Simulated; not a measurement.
input.yaml

```yaml
crystal:
  lattice:
    - [0.0, 1.757246668, 1.757246668]
    - [1.757246668, 0.0, 1.757246668]
    - [1.757246668, 1.757246668, 0.0]
  atoms:
    - { symbol: Ni, position: [0.0, 0.0, 0.0] }
hamiltonian:
  xc: pbe
  pseudopotentials:
    kind: paw
    paw:
      Ni: "pseudopotentials/Ni.paw"
basis:
  ecutwfc: 420
  fft_grid_basis: typed
kpoints:
  mp_grid: { grid: [15, 15, 15], shift: [0, 0, 0] }
magnetization:
  spin_polarized: false
scf:
  occupations: { method: cold, width: 0.01 }
  lower_state_search: "off"
output:
  stress: true
```

and its output:

```
Engine: dft, x86_64-unknown-linux-gnu
Pseudopotentials: kind: paw
Pseudopotential: Ni, paw, valence charge 18, recommended cutoff 420 eV (normal) 
Functional definition: PBE
  parameter kappa = 0.804
  parameter beta = 0.06672455060314922
  exchange = pbe_x(kappa = kappa, mu = beta*pi^2/3)
  correlation = pbe_c(beta = beta)
Crystal: 1 atoms, lattice volume = 10.852 Å³
Basis set: ecut = 420 eV, 181 PW (Γ)
Bands: 13, of which v1, the nominal top of the filled ones, is band 9 counted from 1 (8 counted from 0)
Symmetry: 48 space group operations
Space group: Fm-3m (ITA 225), of the structure as read, at distance tolerance 2.2e-5 Å
k-points: 120 of 3375
Non-local potential: Ni, projectors of the file, l = 0: 3, l = 1: 2, l = 2: 3, l = 3: 1
PAW form: soft (Blöchl's): semilocal exchange-correlation on the pseudo side does not see the compensation charge
PAW one-centre angular grid: Ni, 590 points (default); XC on 64 Gauss nodes
Initial density: superposition of atomic densities (neutral atoms: chi_scale 0, normalization atom), corrected by the library's trained network
Initial wavefunctions: pseudopotential atomic-orbital guess
Functional: x = pbe(κ = 0.804, μ = 0.2195149727645171), c = pbe(β = 0.06672455060314922)
SCF iter   1: F=—  HF=-5839.663471 eV  |F-HF|=—  |Δ(HF+E_count)|=         —  Δρ=4.32e-3  dr2=2.23e-4  ethr=1.77e-3  ⟨swp⟩=5.9  Hψ=8132  notcnv=0
SCF iter   2: F=—  HF=-5839.663488 eV  |F-HF|=—  |Δ(HF+E_count)|=   1.67e-5  S|Δr|=    0.00e0  Δρ=2.15e-3  dr2=7.02e-5  ethr=1.24e-6  ⟨swp⟩=2.2  Hψ=3779  notcnv=0  defer=1
SCF iter   3: F=—  HF=-5839.663497 eV  |F-HF|=—  |Δ(HF+E_count)|=   9.06e-6  S|Δr|=    0.00e0  Δρ=7.81e-4  dr2=3.46e-5  ethr=3.90e-7  ⟨swp⟩=2.0  Hψ=2533  notcnv=0  defer=1
SCF iter   4: F=—  HF=-5839.663490 eV  |F-HF|=—  |Δ(HF+E_count)|=   6.80e-6  S|Δr|=    0.00e0  Δρ=2.68e-4  dr2=4.08e-6  ethr=1.92e-7  ⟨swp⟩=1.1  Hψ=1604  notcnv=0  defer=1
SCF iter   5: F=-5839.663489 eV  HF=-5839.663490 eV  |F-HF|=4.82e-8  |Δ(HF+E_count)|=   8.45e-7  S|Δr|=    0.00e0  Δρ=3.53e-5  dr2=5.89e-8  ethr=5.56e-10  ⟨swp⟩=3.9  Hψ=6588  notcnv=0
SCF 1 converged in 5 iterations: F = -5839.663489 eV  dr2 = 5.89e-8
SCF converged after 5 iterations
Stability not checked: this state was not tested for a lower state beside it, because cold or Methfessel-Paxton smearing, or corrected tetrahedra, fill the levels in a way that the test cannot read (fill_not_monotonic; see scf.lower_state_search)
Free energy (F): -5839.663489 eV
Harris-Foulkes:  -5839.663490 eV  (|F-HF|=4.82e-8)
Internal energy: -5839.663537 eV  (E = F + TS)
E sigma→0 (E₀):  -5839.663505 eV
Entropy (-TS):   0.000048 eV (0.048 meV/atom)
Fermi energy:    18.030484 eV
--- Per-component energies (eV) ---
  E_band       = -282.797554
  E_kinetic    = 282.391121
  E_local      = -3433.845421  (includes V_loc(G=0)·N_el)
  E_nonlocal   = 635.770560
  E_hartree    = 1433.876625
  E_xc         = -84.810435
  E_vxc        = -109.364873  (∫ρ·V_xc dr)
  E_paw        = -1629.847469  (= ΣΔE_a)
  E_vpaw       = -525.520687  (= ΣTr[D̂ρ^β])
  E_aug_tail   = 0.000573  (compensation charges beyond the density's cutoff)
  E_ewald      = -3043.199091
  E_smearing   = 0.000048  (= −TS)
  E_closure    = 0.000000  (closes the sum)
  Σ components = -5839.663489   (vs F -5839.663489, Δ=0.00e0)
--- Stress (GPa, compression-positive) ---
       -0.794027      -0.000000       0.000000
        0.000000      -0.794027      -0.000000
        0.000000      -0.000000      -0.794027
  P = ⅓ Tr σ = -0.7940 GPa (-7.940 kbar)
```

Command:

```sh
dft run input.yaml --threads 1 --pin off --max-ram 3584MiB --backend cpu --events-out ev --progress --plain --runs-dir out
```

On 1 thread of Intel(R) Xeon(R) Platinum 8259CL CPU @ 2.50GHz (Skylake/Cascade Lake) (shared host) this took about 1.9 s of wall time and 1.9 s of CPU time.
